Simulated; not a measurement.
# Structure optimisation: aluminium, beta-Sn type

All numbers below come from an electronic-structure code, DFT, revPBE, plane waves (420 eV) with PAW, scalar-relativistic. The PAW files were generated under PBE, with cores re-solved for the functional.

k-point mesh 13×13×9, Fermi-Dirac smearing 0.1 eV, no spin polarisation. Cell and atoms relax.

Starting structure:

```
Al
1.0
    -2.51794    2.51794    1.37480
     2.51794   -2.51794    1.37480
     2.51794    2.51794   -1.37480
Al
2
Direct
  0.00000 0.00000 0.00000
  0.75000 0.25000 0.50000
```

Problem. What cell does the relaxation end in?

Solution. C2/c with a = 2.817 Å, b = 8.798 Å, c = 2.897 Å, β = 90.61°; 17.94 Å³ per atom against 17.43 at the start (2.9 %).

The cell has left the beta-Sn structure type; it ends in C2/c.

Problem. How much energy does the relaxation gain?

Solution. 258.8 meV per atom.

Path of the relaxation (the plane waves are chosen anew near the end, which can shift the energy a little):

| step | E − E(final) (meV/atom) | V (Å³/atom) | P (GPa) | max force (eV/Å) |
| --- | --- | --- | --- | --- |
| 0 | 258.81 | 17.432 | 8.64 | 0.004 |
| 1 | 199.41 | 19.319 | 0.39 | 0.024 |
| 2 | 194.49 | 19.454 | -0.13 | 0.044 |
| 3 | 169.65 | 19.506 | -0.72 | 0.052 |
| 4 | 137.81 | 19.286 | -0.64 | 0.028 |
| 5 | 110.90 | 18.882 | 0.14 | 0.119 |
| 6 | 77.12 | 18.539 | 0.40 | 0.022 |
| 7 | 48.78 | 18.241 | 0.46 | 0.035 |
| 8 | 30.05 | 17.895 | 0.89 | 0.239 |
| 9 | 17.68 | 17.962 | -0.04 | 0.015 |
| 10 | 13.87 | 17.762 | 0.37 | 0.031 |
| 11 | 12.64 | 17.859 | -0.04 | 0.001 |
| 12 | 11.72 | 17.830 | 0.03 | 0.006 |
| 13 | 11.71 | 17.837 | 0.00 | 0.000 |
| 14 | 0.47 | 17.837 | 0.45 | 0.000 |
| 15 | 0.05 | 17.930 | 0.06 | 0.002 |
| 16 | 0.05 | 17.943 | 0.00 | 0.000 |
| 17 | 0.00 | 17.943 | 0.00 | 0.000 |

The k-point mesh keeps fewer symmetry operations than the starting structure has, so the cell can leave it.

The revPBE relaxation behind this (2 atoms in its input) needed 52 s (wall time) on 2 threads of Arm Neoverse V1. The host was shared with other jobs. The program was a development build.
